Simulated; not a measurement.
Theory: DFT PBE, scalar-relativistic, plane waves, PAW. All cells share a 420 eV cutoff and Γ-centred k meshes spaced at most about 0.3 Å⁻¹ (about 0.25 or finer for metals, 2π included). No spin polarisation.

Each guess is relaxed in cell and atoms at zero pressure, on a coarse mesh first where it starts far from rest and then on a converged one. The steps can't lower the symmetry of the start, but it can rise. Energies are static (0 K, no zero-point motion).

Two unrelaxed guesses for Si2Br:

A.

```xyz
6
Lattice="-3.6105 3.6105 3.1305 3.6105 -3.6105 3.1305 3.6105 3.6105 -3.1305" Properties=species:S:1:pos:R:3 pbc="T T T"
Si    1.2304    4.8409    0.0000
Si    2.3800    1.2304    0.0000
Si    2.3800   -1.2304    3.1305
Si    1.2304    2.3800    3.1305
Br    0.0000    0.0000    1.5653
Br    0.0000    0.0000    4.6958
```

B.

```xyz
6
Lattice="3.4385 0.0000 0.0000 0.0000 3.4385 0.0000 0.0000 0.0000 12.8804" Properties=species:S:1:pos:R:3 pbc="T T T"
Si    0.0000    1.7193   11.1302
Si    1.7193    0.0000    4.6900
Si    1.7193    0.0000    8.1904
Si    0.0000    1.7193    1.7502
Br    0.0000    0.0000    9.6603
Br    0.0000    0.0000    3.2201
```

Question: Where do they end, and which end is lower?

Answer: A ends lower, by 0.37 eV/atom. A: I4/mcm at 27.2 Å³/atom → P4/mmm at 21.6 Å³/atom; B: P4_2/mmc at 25.4 Å³/atom → P4_2/mmc at 21.8 Å³/atom. Counting Br atoms around Si (those within 1.25 times the shortest such distance or 1.15 times the sum of covalent radii; the shortest distance is added where it is long for a bond), the end of A has Si 4 from 3.1 Å and the end of B has Si 2 from 2.7 Å. The end of A holds Si–Si nets (shortest 2.50 Å); the end of B holds Si–Si pairs (shortest 2.42 Å). End of A. Conventional cell: a = 3.536 Å, c = 5.175 Å. Si is surrounded by 4 Si at 2.50 Å and 4 Br at 3.13 Å; Br is surrounded by 8 Si at 3.13 Å and 4 Br at 3.54 Å. End of B. Conventional cell: a = 3.072 Å, c = 13.860 Å. Si is surrounded by 1 Si at 2.42 Å, 2 Br at 2.73 Å and 4 Si at 3.07 Å; Br has 4 Si at 2.73 Å and 4 Br at 3.07 Å.

Ends held by symmetry can be saddle points. Neither end is the lowest form computed: that has space group P2_1/m (No. 11) and lies 0.45 eV/atom below the better end. Even the lowest of the cells shown lies +0.40 eV/atom against the elements. In P4/mmm an odd number of electrons in the primitive cell allows no gap without spin; a larger cell or a magnetic state could open one. Some types were kept out of the candidates beforehand, so the set may lack a known form.
